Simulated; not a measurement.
Method: DFT PBE, scalar-relativistic, plane waves, PAW. All cells share a 420 eV cutoff and Γ-centred k meshes spaced at most about 0.3 Å⁻¹ (about 0.25 or finer for metals, 2π included). No spin polarisation.

Temperature and zero-point effects are left out.

**Question.** Order these relaxed structures of LaAl₃N₂ by energy, lowest first, with the energy over the lowest of them.
A.

```cif
data_structure
_symmetry_space_group_name_H-M 'Cm'
_symmetry_Int_Tables_number 8
_cell_length_a 8.8807
_cell_length_b 4.0756
_cell_length_c 6.4620
_cell_angle_alpha 90.000
_cell_angle_beta 121.147
_cell_angle_gamma 90.000
_cell_volume 200.17
loop_
_atom_site_label
_atom_site_type_symbol
_atom_site_symmetry_multiplicity
_atom_site_Wyckoff_symbol
_atom_site_fract_x
_atom_site_fract_y
_atom_site_fract_z
_atom_site_occupancy
La1 La 2 a 0.06360 0.00000 0.58708 1
Al1 Al 2 a 0.11056 0.50000 0.22545 1
Al2 Al 2 a 0.39227 0.50000 0.94846 1
Al3 Al 2 a 0.78105 0.50000 0.16363 1
N1 N 2 a 0.77861 0.00000 0.13309 1
N2 N 2 a 0.37389 0.00000 0.94229 1
```

B.

```cif
data_structure
_symmetry_space_group_name_H-M 'R-3m:H'
_symmetry_Int_Tables_number 166
_cell_length_a 4.9133
_cell_length_b 4.9133
_cell_length_c 13.2837
_cell_angle_alpha 90.000
_cell_angle_beta 90.000
_cell_angle_gamma 120.000
_cell_volume 277.71
loop_
_atom_site_label
_atom_site_type_symbol
_atom_site_symmetry_multiplicity
_atom_site_Wyckoff_symbol
_atom_site_fract_x
_atom_site_fract_y
_atom_site_fract_z
_atom_site_occupancy
La1 La 3 a 0.00000 0.00000 0.00000 1
Al1 Al 3 b 0.66667 0.33333 0.83333 1
Al2 Al 6 c 0.00000 0.00000 0.77271 1
N1 N 6 c 0.66667 0.33333 0.96914 1
```

**Answer.** A (0 meV/atom), B (42 meV/atom). Forms: A Cm; B R-3m. Counting N atoms around Al and La (those within 1.25 times the shortest such distance or 1.15 times the sum of covalent radii, 1.27 where that leaves under three; a slash parts the counts of unlike sites): A has La 2, Al 2/3; B has La 6, Al 1/2. Both come from invented guesses. The lowest form computed isn't among them: it has space group P3m1 (No. 156), 15.1 Å³/atom and lies 217 meV/atom below the best shown.

Cells relaxed within their symmetry can be saddle points. Some candidate types were left out of the draw beforehand, so a known form may be missing.
